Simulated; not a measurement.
## BaPtSb-type ThOsGe

Level of theory: DFT, PBEsol, scalar-relativistic, no spin polarisation; plane waves to 420 eV with PAW datasets, Γ-centred 8×8×8 mesh, 0.05 eV Gaussian smearing; PAW files: the program's generated set soft_2.

```
CELL_PARAMETERS angstrom
4.44044 0.00000 0.00000
-2.22022 3.84554 0.00000
0.00000 0.00000 3.57058
ATOMIC_POSITIONS crystal
Th 0.00000 0.00000 0.00000
Os 0.66667 0.33333 0.50000
Ge 0.33333 0.66667 0.50000
```

This is a trial structure made by placing the elements on a prototype's sites, so it needn't be the stable form.

The cell has space group P-6m2 (read at 0.01 Å). In it the stress is -0.13, -0.13, -0.12, 0.00, 0.00, 0.00 GPa and the largest force component 0.000 eV/Å. Each change below starts from this cell, without further relaxation. Stress is in GPa, positive in compression, in the order xx, yy, zz, yz, xz, xy; energies are counted from the cell above and are free energies with the smearing's entropy, which match forces and stress in a metal.

One atom was moved along a Cartesian axis, and these forces appeared. Which atom, and about how far?
```tsv
atom	Fx (eV/Å)	Fy	Fz
Th1	0.000	0.097	0.000
Os2	0.000	0.098	0.000
Ge3	0.000	-0.195	0.000
```

Atom 3 (Ge) is moved by 0.02 Å along y; the energy changes by 1.9 meV per cell.

What stress follows from an engineering strain of 3 % in xx, atoms carried along?

-7.61, -4.33, -3.00, 0.00, 0.00, 0.00 GPa; the energy changes by 45.2 meV per cell.
```tsv
atom	Fx (eV/Å)	Fy	Fz
Th1	0.000	-0.148	0.000
Os2	0.000	0.185	0.000
Ge3	0.000	-0.036	0.000
```
The change of the stress over the strain gives a clamped-atom stiffness of about 249 GPa for this component, a secant value that lies under the elastic constant in tension and over it in compression, by several per cent for each per cent of strain.
In a harmonic crystal the energy would rise by V(½Cε² − σ₀ε), with σ₀ the stress of the unstrained cell, = 44.1 meV, which matches.

These numbers lack spin–orbit coupling.

Cost: 3 timed runs behind this (PBEsol single point; inputs of 3 atoms) needed 7.9 to 25 s of wall time each, on 4 threads of Arm Neoverse N1. Launch command: `dft run input.yaml --threads 4 --pin off --max-ram 4096MiB --backend cpu --events-out ev --progress --plain --runs-dir out`. The hosts were shared with other jobs. The program was a development build.
